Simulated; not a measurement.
Elements on the sites of an ideal fcc lattice, at a guessed lattice constant:

```xyz
16
Lattice="-5.2749 5.2749 -5.2749 5.2749 5.2749 5.2749 5.2749 -5.2749 -5.2749" Properties=species:S:1:pos:R:3 pbc="T T T"
Mg    2.6375   -2.6375   -5.2749
Mg    2.6375    0.0000   -2.6375
Mg   -2.6375    5.2749   -2.6375
Ca    5.2749   -2.6375   -2.6375
Ca    0.0000    0.0000   -5.2749
Ca    2.6375    2.6375   -5.2749
Ca    5.2749    0.0000    0.0000
Ca   -2.6375    2.6375   -5.2749
Ca    0.0000    2.6375   -2.6375
Ca    2.6375    5.2749   -2.6375
Ca    0.0000    0.0000    0.0000
Ca    2.6375    2.6375    0.0000
Ca    5.2749    2.6375    2.6375
Ca    0.0000    5.2749    0.0000
Ca    2.6375    5.2749    2.6375
Cu    5.2749    2.6375   -2.6375
```

Cell and atoms were relaxed without symmetry on coarser meshes and computed once more. Level of theory: DFT PBE, scalar-relativistic, plane waves, PAW.

Settings: cutoff 420 eV, Γ-centred mesh 4×5×5 on the computed 16-atom cell, Gaussian smearing of 0.10 eV; no spin polarisation.

The relaxation ran on 2×2×2 (shifted) and then 3×3×3 k points with a smearing of 0.1 eV, from sites shaken by 0.02 Å.

Problem. What does the relaxation give?

Solution. A volume of 35.91 Å³/atom and no gap on the mesh. It lies 0.01 eV/atom above the elements' standard states (static lattices, no corrections for gases). The atoms leave their sites by 0.86 Å (root mean square) and 1.68 Å at most, and the cell stretches by up to 12.3 % at fixed volume, so the lattice hasn't survived.

```yaml
crystal:
  lattice:
    - [-5.17233, 5.97022, -4.71214]
    - [5.13211, 5.77650, 4.55389]
    - [5.29489, -5.81724, -4.67336]
  atoms:
    - { symbol: Mg, position: [0.24825, 0.02258, 0.81571] }
    - { symbol: Mg, position: [0.26770, 0.25755, 0.46373] }
    - { symbol: Mg, position: [0.80320, 0.32742, 0.13439] }
    - { symbol: Ca, position: [0.94257, 0.18785, 0.60321] }
    - { symbol: Ca, position: [0.51646, 0.01672, 0.63944] }
    - { symbol: Ca, position: [0.78674, 0.52050, 0.81528] }
    - { symbol: Ca, position: [0.13760, 0.59141, 0.60198] }
    - { symbol: Ca, position: [0.62069, 0.89592, 0.01248] }
    - { symbol: Ca, position: [0.53371, 0.26907, 0.29888] }
    - { symbol: Ca, position: [0.71576, 0.72339, 0.46536] }
    - { symbol: Ca, position: [0.97841, 0.01785, 0.97016] }
    - { symbol: Ca, position: [0.20775, 0.47744, 0.20546] }
    - { symbol: Ca, position: [0.01956, 0.82555, 0.32095] }
    - { symbol: Ca, position: [0.45183, 0.44291, 0.93698] }
    - { symbol: Ca, position: [0.29504, 0.81930, 0.11211] }
    - { symbol: Cu, position: [0.49389, 0.61734, 0.61189] }
```

Cost: 2 runs of about 24 core-minutes in all (earlier runs that led there not counted), on Arm Neoverse V2 (shared hosts).